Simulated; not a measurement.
# LiF: phonon entropy and phonon heat capacity against temperature

Harmonic vibrational free energy, entropy and heat capacity at constant volume, per atom, from the force constants of a q mesh, imaginary modes left out; plane waves with PAW datasets, Gamma-centred k mesh. The results are calculated, by an electronic-structure code.

Structure of every row (space group I4cm, No. 108):
```
CELL_PARAMETERS angstrom
-3.09190 3.09190 2.43420
3.09190 -3.09190 2.43420
3.09190 3.09190 -2.43420
ATOMIC_POSITIONS crystal
Li 0.45219 0.65966 0.50000
Li 0.15966 0.95219 0.50000
Li 0.95219 0.45219 0.79254
Li 0.65966 0.15966 0.20746
F 0.34706 0.84706 0.80597
F 0.04109 0.54109 0.19403
F 0.84706 0.04109 0.50000
F 0.54109 0.34706 0.50000
```

Settings of every row: functional PBE; dispersion none; spin none; wave cutoff 420 eV; k mesh 6x6x6; occupations fixed; smearing width 0 eV; pressure 0 GPa; phonon method linear response; q mesh 2x2x2.

Limits: coarse q mesh; phonon interpolation lacks quadrupole term; the cell comes from a prototype or a list of computed structures and needn't be the stable phase.

| row | temperature (K) | phonon entropy (kB/atom) | phonon heat capacity (kB/atom) | phonon free energy (meV/atom) |
| --- | --- | --- | --- | --- |
| 1 | 200 | 1.477 | 1.914 | 51.4 |
| 2 | 300 | 2.356 | 2.395 | 34.8 |
| 3 | 400 | ? | ? | ? |
| 4 | 500 | 3.682 | 2.75 | -18 |
| 5 | 600 | 4.19 | 2.822 | -51.9 |
| 6 | 700 | 4.629 | 2.867 | -90 |
| 7 | 800 | 5.014 | 2.897 | -131.6 |
| 8 | 900 | 5.356 | 2.918 | -176.3 |
| 9 | 1000 | 5.664 | 2.933 | -223.8 |

Question: what phonon entropy and phonon heat capacity should row 3 give?

Worked fit of phonon entropy. Entropy rises as the heat capacity times the change of ln T, so take t = ln(T / 300 K). The shown rows have t = -0.4055, 0, 0.5108, 0.6931, 0.8473, 0.9808, 1.0986, 1.204. Least squares give phonon entropy = 2.385 + 2.39067 × t + 0.28695 × t² kB/atom; a straight line predicts inner rows, each left out in turn, worse (root mean square 0.07 against 0.021 kB/atom). The rows lie off it by 0.014, -0.029, 0.001, 0.010, 0.012, 0.008, -0.002, -0.015 (root mean square 0.014 kB/atom), a smooth pattern that one more power would take up: the form is only approximate. The slope at t = 0, 2.39 kB/atom, estimates the heat capacity at 300 K. The withheld row has t = 0.2877, so the fit gives 2.385 + 2.39067 × (0.2877) + 0.28695 × (0.2877)² = 3.097 kB/atom.

The calculation gave 3.081 kB/atom. The fit lies 0.016 kB/atom (0.38 % of the column's range) above it; its largest miss of a shown row is 0.029 kB/atom.

Worked fit of phonon heat capacity. At high temperature a harmonic heat capacity falls short of its limit by a term in 1/T², so take t = (100 K / T)². The shown rows have t = 0.25, 0.11111, 0.04, 0.02778, 0.02041, 0.01562, 0.01235, 0.01. Least squares give phonon heat capacity = 2.9924 − 6.2683 × t + 7.825 × t² kB/atom; a straight line predicts inner rows, each left out in turn, worse (root mean square 0.043 against 0.0069 kB/atom). The rows lie off it by 0.000, 0.002, -0.004, -0.002, -0.001, 0.001, 0.002, 0.003, a smooth pattern that one more power would take up: the form is only approximate. The constant, 2.9924 kB/atom, is to be held against the harmonic limit of 3 k_B an atom. The withheld row has t = 0.0625, so the fit gives 2.9924 − 6.2683 × (0.0625) + 7.825 × (0.0625)² = 2.631 kB/atom.

The calculation gave 2.627 kB/atom. The fit lies 0.004 kB/atom (0.39 % of the column's range) above it; its largest miss of a shown row is 0.004 kB/atom.

The other values of row 3: phonon free energy 11.2 meV/atom.

Cost: the PBE phonon run behind this needed 17 min on one thread of Arm Neoverse V1, with a peak memory of 1.3 GiB. Launch command: `dft run input.yaml --threads 1 --pin off --max-ram 2560MiB --backend cpu --events-out ev --progress --plain --runs-dir out`. The host was shared, so the time is rough. The program was a development build.
